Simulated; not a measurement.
## Structure optimisation: magnesium, diamond

The calculation used an electronic-structure code, DFT, BLYP, plane waves (420 eV) with PAW, scalar-relativistic. (PAW data from PBE, frozen cores regenerated.)

k-point mesh 9×9×9, Fermi-Dirac smearing 0.1 eV, no spin polarisation. Cell and atoms relax.

Starting structure:

```yaml
crystal:
  lattice:
    - [0.00000, 3.15382, 3.15382]
    - [3.15382, 0.00000, 3.15382]
    - [3.15382, 3.15382, 0.00000]
  atoms:
    - { symbol: Mg, position: [0.12500, 0.12500, 0.12500] }
    - { symbol: Mg, position: [0.87500, 0.87500, 0.87500] }
```

Task: The pressure at the start is 5.8 GPa. By how much does the volume change?

Result: From 31.37 to 45.41 Å³ per atom, 44.7 %. The final cell has a = 7.135 Å.

Task: How much energy does the relaxation gain?

Result: 183.8 meV per atom.

Time and hardware: the BLYP relaxation behind this (2 atoms in its input) took 8.5 s of wall time on 2 threads (processor not recorded). The program was a development build.
